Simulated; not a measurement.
**YSi$_{2}$Pt$_{2}$: single run**

Run with:

```bash
dft run input.yaml --threads 1 --pin off --max-ram 2560MiB --backend cpu --events-out ev --progress --plain --runs-dir out
```

input.yaml:

```yaml
crystal:
  lattice:
    - [0.0, 4.139352, 0.0]
    - [4.139352, 0.0, 0.0]
    - [2.069676, 2.069676, -4.77118]
  atoms:
    - { symbol: Si, position: [0.375, 0.375, 0.25] }
    - { symbol: Si, position: [0.625, 0.625, 0.75] }
    - { symbol: "Y", position: [0.0, 0.0, 0.0] }
    - { symbol: Pt, position: [0.75, 0.25, 0.5] }
    - { symbol: Pt, position: [0.25, 0.75, 0.5] }
  symmetry: { tolerance: 0.0003 }
kpoints:
  mp_grid: { grid: [0, 5, 5], shift: [0, 0, 0] }
magnetization:
  spin_polarized: false
scf:
  occupations: { method: fermi_dirac }
  max_iter: 60
hamiltonian:
  pseudopotentials: { kind: paw }
  xc: pbe
basis:
  ecutwfc: 420
output:
  forces: true
  stress: true
  eigenvalues: true
```

Origin of the cell: a known structure type with other elements, at an estimated volume, so it need not be a known compound.

Output:

```
Error: invalid value for `kpoints.mp_grid.grid`: each dimension must be in 1..=255
```

**Question.** Why did it fail?

**Answer.** It holds a mesh with a zero: `kpoints.mp_grid.grid` typed as [0, 5, 5]. The program refused the input.

Run time: the run behind this (5 atoms in its input) lasted 0.08 s of wall time on one thread of Arm Neoverse V1, with a peak memory of 0.076 GiB. The host was shared, and the program was a development build.
